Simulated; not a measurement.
Settings compared: CeSi₂Rh

input.yaml:

```yaml
crystal:
  lattice:
    - [4.316772, 0.0, 0.0]
    - [2.158386, -8.415087, 0.0]
    - [0.0, 0.0, -4.266436]
  atoms:
    - { symbol: Ce, position: [0.107, 0.786, 0.75] }
    - { symbol: Ce, position: [0.893, 0.214, 0.25] }
    - { symbol: Rh, position: [0.316, 0.368, 0.75] }
    - { symbol: Rh, position: [0.684, 0.632, 0.25] }
    - { symbol: Si, position: [0.749, 0.502, 0.75] }
    - { symbol: Si, position: [0.251, 0.498, 0.25] }
    - { symbol: Si, position: [0.457, 0.086, 0.75] }
    - { symbol: Si, position: [0.543, 0.914, 0.25] }
  symmetry: { tolerance: 0.0003 }
kpoints:
  mp_grid: { grid: [4, 4, 4], shift: [0, 0, 0] }
magnetization:
  spin_polarized: false
scf:
  occupations: { method: fermi_dirac }
hamiltonian:
  pseudopotentials: { kind: paw }
  xc: r2scan
basis:
  ecutwfc: 500
output:
  forces: true
  stress: true
  eigenvalues: true
```

Run with:

```bash
dft run input.yaml --threads 1 --pin off --max-ram 2560MiB --backend cpu --events-out ev --progress --plain --runs-dir out
```

Origin of the cell: a known structure type with other elements, at an estimated volume, so it need not be a known compound.

The smearing width isn't typed, so it takes its default of 0.1 eV.

Output of this run (shortened):

```
SCF iter   1: F=—  HF=-28585.560032 eV  Δρ=1.88e-1  dr2=1.00e2  dr2_τ=2.05e0
SCF iter   2: F=—  HF=-28576.737973 eV  Δρ=8.75e-2  dr2=1.20e1  dr2_τ=3.49e0
SCF iter   3: F=—  HF=-28574.275107 eV  Δρ=4.06e-2  dr2=2.26e0  dr2_τ=2.17e-1
SCF iter   4: F=—  HF=-28574.253174 eV  Δρ=9.53e-3  dr2=3.56e-1  dr2_τ=1.48e-2
SCF iter   5: F=—  HF=-28573.955559 eV  Δρ=3.43e-3  dr2=2.53e-2  dr2_τ=1.48e-3
[… 4 lines left out …]
SCF iter  10: F=—  HF=-28573.744221 eV  Δρ=2.54e-4  dr2=1.56e-4  dr2_τ=1.16e-5
SCF iter  11: F=—  HF=-28573.744006 eV  Δρ=1.15e-4  dr2=2.49e-5  dr2_τ=3.01e-6
SCF iter  12: F=—  HF=-28573.743857 eV  Δρ=2.07e-5  dr2=5.05e-7  dr2_τ=1.54e-7
SCF iter  13: F=—  HF=-28573.743855 eV  Δρ=6.59e-6  dr2=6.63e-8  dr2_τ=2.72e-9
SCF iter  14: F=-28573.743855 eV  HF=-28573.743855 eV  Δρ=4.35e-6  dr2=5.17e-8  dr2_τ=5.41e-10
SCF 1 converged in 14 iterations: F = -28573.743855 eV  dr2 = 5.17e-8
SCF converged after 14 iterations
Free energy (F): -28573.743855 eV
Harris-Foulkes:  -28573.743855 eV  (|F-HF|=4.72e-8)
Internal energy: -28573.402913 eV  (E = F + TS)
E sigma→0 (E₀):  -28573.573384 eV
Entropy (-TS):   -0.340942 eV (-42.618 meV/atom)
Fermi energy:    12.936066 eV
--- Per-component energies (eV) ---
  E_band       = -457.105451
  E_kinetic    = 2061.577773
  E_local      = -6909.884732  (includes V_loc(G=0)·N_el)
  E_nonlocal   = 703.428219
  E_hartree    = 2731.034862
  E_xc         = -1085.079252
  E_vxc        = -1394.263060  (∫ρ·V_xc dr)
  E_paw        = -20272.734578  (= ΣΔE_a)
  E_vpaw       = -461.637961  (= ΣTr[D̂ρ^β])
  E_aug_tail   = 0.001230  (compensation charges beyond the density's cutoff)
  E_vtau       = 81.610906  (kinetic-family band-sum trace: ∫τ·v_τ [+ j·A + Jᵃ·Aᵃ] dr)
  E_ewald      = -5800.865538
  E_core_change = -0.880898  (= ΣΔE_core)
  E_smearing   = -0.340942  (= −TS)
  Σ components = -28573.743855   (vs F -28573.743855, Δ=0.00e0)
--- Forces (eV/Å), atoms counted from 1 ---
  atom   1  Ce     0.000000    -0.032779    -0.000000
[… 2 lines left out …]
  atom   4  Rh     0.000000    -0.530895    -0.000000
  atom   5  Si     0.000000     0.186759     0.000000
  atom   6  Si     0.000000    -0.186759    -0.000000
  atom   7  Si     0.000000     0.479958     0.000000
  atom   8  Si     0.000000    -0.479958    -0.000000
  max |Σ_I F_I| component: 1.11e-16 eV/Å
--- Stress (GPa, compression-positive) ---
       -4.914225      -0.000000      -0.000000
       -0.000000      -5.989049      -0.000000
       -0.000000      -0.000000      -5.557819
  P = ⅓ Tr σ = -5.4870 GPa (-54.870 kbar)
```

The same input was run again with these changes:

1. `basis.ecutwfc` 500 → "500 eV"; `hamiltonian.xc` r2scan → pbe; `accuracy` default → low
2. `scf.mixing.preconditioner` default → local_kerker; `hamiltonian.hubbard` default → { sites: [{ species: Ce, l: f, u_eff: 6.0 }], double_counting: amf }; `scf.mixing.algorithm` default → msr1; `scf.mixing.beta` default → 0.1; `scf.mixing.ndim` default → 16

```tsv
run	end	SCF iterations	P (GPa)	max force component (eV/Å)	moment (μB)	ΔE(σ→0) (meV/atom)
base	converged	14	-5.49	0.531	–	0
1	converged	9	-3.88	0.570	–	–
2	converged	38	-0.80	0.394	–	–
```

Energies are compared only where functional, datasets, charge and starting cell are the same.

Not properties of the system: run 1 (too coarse or loose: `accuracy` = low).

Caveats of the base run: f shells without a U or exact exchange are poorly placed; no spin polarisation, so a magnetic state may lie lower; no spin-orbit coupling, though heavy elements are present; the k mesh is coarse if the cell is a metal.

The base run ran for 29 s on 1 thread of Intel(R) Xeon(R) 6975P-C (Granite Rapids) (shared host), peak memory 0.82 GiB, from the program's own first density.
